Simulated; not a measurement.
Antifluorite Rb2S, relaxed with r2SCAN in a plane-wave code. It is cubic, Fm-3m (No. 225); conventional cell a = 7.769 Å, 39.08 Å³ an atom. Around S lie 8 Rb at 3.36 Å; around Rb lie 4 S at 3.36 Å.

The axes x, y and z are those of this cell:
```xyz
3
Lattice="0.0000 3.8845 3.8845 3.8845 0.0000 3.8845 3.8845 3.8845 0.0000" Properties=species:S:1:pos:R:3 pbc="T T T"
S     0.0000    0.0000    0.0000
Rb    1.9422    1.9422    1.9422
Rb    5.8267    5.8267    5.8267
```

Unstrained: With PBE the valence top lies at X and the conduction bottom at Γ, 2.015 eV higher; the smallest vertical gap, at Γ, is 2.387 eV. The r2SCAN gap is indirect, 2.361 eV (X to Γ), below the direct gap of 2.732 eV at Γ. With HSE06 the valence top lies at X and the conduction bottom at Γ, 2.917 eV higher; the smallest vertical gap, at Γ, is 3.295 eV. Meshes: PBE 6×6×6, r2SCAN 6×6×6, HSE06 4×4×4. Strains are changes of length per length. After each strain the atoms were relaxed again with r2SCAN within the symmetry that the strain leaves, so tilts or polar shifts that break it weren't tested; points keep the names that they have in the unstrained zone. Spin-unpolarised throughout; all numbers are computed.

(1) One strain changed the r2SCAN stress by xx +2.13, yy +2.13, zz +1.32 GPa (compression positive) and the gap by +0.170 eV (PBE), +0.167 eV (r2SCAN), +0.193 eV (HSE06). Which kind of strain was it, and roughly how large?

(2) Apply uniaxial +4.86 % along z, other directions held. How far does the gap move, against the unstrained cell?

(3) Apply uniaxial -2.78 % along x, other directions held. How far does the gap move, against the unstrained cell?

Results:

(1) Biaxial -4.31 % in x and y, z held. The pattern of the stress gives the kind; the size needs the stiffness, so it is an estimate.

(2) PBE: the gap goes from 2.015 to 1.886 eV (-0.129 eV). r2SCAN: the gap goes from 2.361 to 2.238 eV (-0.123 eV). HSE06: the gap goes from 2.917 to 2.773 eV (-0.144 eV). The r2SCAN energy rises by 8.2 meV an atom.

(3) PBE: the gap goes from 2.015 to 2.057 eV (+0.042 eV). r2SCAN: the gap goes from 2.361 to 2.403 eV (+0.042 eV). HSE06: the gap goes from 2.917 to 2.966 eV (+0.049 eV). The r2SCAN energy rises by 2.9 meV an atom.

The meshes of the hybrids are coarse, so their gaps aren't converged to the digits shown.

Timing: 15 timed runs behind this (inputs of 3 atoms) took 1.2 to 62 s of wall time each (median 4.7 s), on 2 to 4 threads of Intel Xeon Platinum 8375C (Ice Lake), where recorded. For example: PBE single point (3 runs), 1.2 s each on 4 threads; PBE band structure, 2.6 s on 2 threads; r2SCAN single point (4 runs), 2.7 to 4.7 s each on 2 to 4 threads; PBE relaxation, 5.7 s on 2 threads; r2SCAN relaxation, 14 s on 2 threads; HSE06 single point (4 runs), 22 to 62 s each on 2 to 4 threads. Launch command of the longest: `dft run input.yaml --threads 2 --pin off --max-ram 2211MiB --backend cpu --events-out ev --progress --plain --runs-dir out`. Each time covers all that its run computed. Some hosts were shared, and the program was a development build.
